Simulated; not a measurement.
All numbers below come from an electronic-structure code, DFT PBE, scalar-relativistic, plane waves, PAW. All cells share a 420 eV cutoff and Γ-centred k meshes spaced about 0.3 Å⁻¹ or finer (0.25 for metals, 2π included). No spin polarisation.

All energies are static (0 K, no zero-point motion).

Two forms of CuMo7 were relaxed alike.

A.

```xyz
8
Lattice="1.5838 -2.1978 0.0000 1.5838 2.1978 0.0000 0.0000 0.0000 17.6958" Properties=species:S:1:pos:R:3 pbc="T T T"
Cu    0.0000    0.0000    0.0000
Mo    1.5838    0.0000    6.5905
Mo    0.0000    0.0000    8.8479
Mo    1.5838    0.0000   11.1053
Mo    1.5838    0.0000   15.5672
Mo    1.5838    0.0000    2.1286
Mo    0.0000    0.0000   13.3558
Mo    0.0000    0.0000    4.3400
```

B.

```xyz
8
Lattice="3.1868 0.0000 0.0000 0.0000 3.1868 0.0000 0.0000 0.0000 12.0889" Properties=species:S:1:pos:R:3 pbc="T T T"
Cu    0.0000    0.0000    0.0000
Mo    1.5934    1.5934   10.6760
Mo    1.5934    1.5934    1.4130
Mo    0.0000    0.0000    2.8969
Mo    1.5934    1.5934    4.4759
Mo    0.0000    0.0000    6.0445
Mo    1.5934    1.5934    7.6130
Mo    0.0000    0.0000    9.1920
```

Question: Which is lower in energy, and by how much?

Answer: A is lower, by 52 meV/atom. A has Cu and Mo ordered on bcc sites, space group Cmmm (No. 65), 15.4 Å³/atom and no gap on its mesh; B has Cu and Mo ordered on bcc sites, space group P4/mmm (No. 123), 15.3 Å³/atom and no gap. Counting all near atoms (those within 1.25 times the shortest distance at each site; a plus sign parts nearer from farther groups; a slash parts the counts of unlike sites), A has Cu 8+6, Mo 8+6 and B has Cu 10+4, Mo 14/8+6. Even the lower one lies +0.07 eV/atom against the reference forms of the elements (uncorrected), so neither is stable at this level. In A, Cu is surrounded by 4 Mo at 2.65 Å, 4 Cu at 2.71 Å, 4 Mo at 3.06 Å and 2 Cu at 3.17 Å; Mo on a site of symmetry mm2 has 8 Mo at 2.71–2.76 Å and 6 Mo at 3.15–3.17 Å; around Mo on a site of symmetry mmm lie 8 Mo at 2.71–2.76 Å and 6 Mo at 3.15–3.17 Å; 2 more sites not described. In B, around Cu lie 8 Mo at 2.66 Å, 2 Mo at 2.90 Å and 4 Cu at 3.19 Å; around Mo on a site of symmetry 4mm lie 4 Cu at 2.66 Å, 5 Mo at 2.70–2.83 Å and 5 Mo at 3.06–3.19 Å; Mo on a second site of symmetry 4mm is surrounded by 8 Mo at 2.70–2.75 Å, 1 Cu at 2.90 Å and 5 Mo at 3.15–3.19 Å; 2 more sites not described. Both come from trial cells of a structure search.

Trial moments fell under 0.15 μB along the way in Cmmm and P4/mmm; another start might hold them. With atoms moved at random, A and B came back.

Wall time of the runs, where recorded: PBE single point (2 runs, 8 atoms), 29 to 49 s each on one thread; PBE cell relaxation (2 runs, 8 atoms), 3.2 to 4 min each on one thread; PBE phonon run, 8.6 min on 3 threads. They ran on Intel Xeon at 2.7 GHz. Launch command of the longest: `dft run input.yaml --threads 3 --pin off --max-ram 7680MiB --backend cpu --events-out ev --progress --plain --runs-dir out`. This isn't a like-for-like benchmark. The hosts were shared, and the program was a development build.
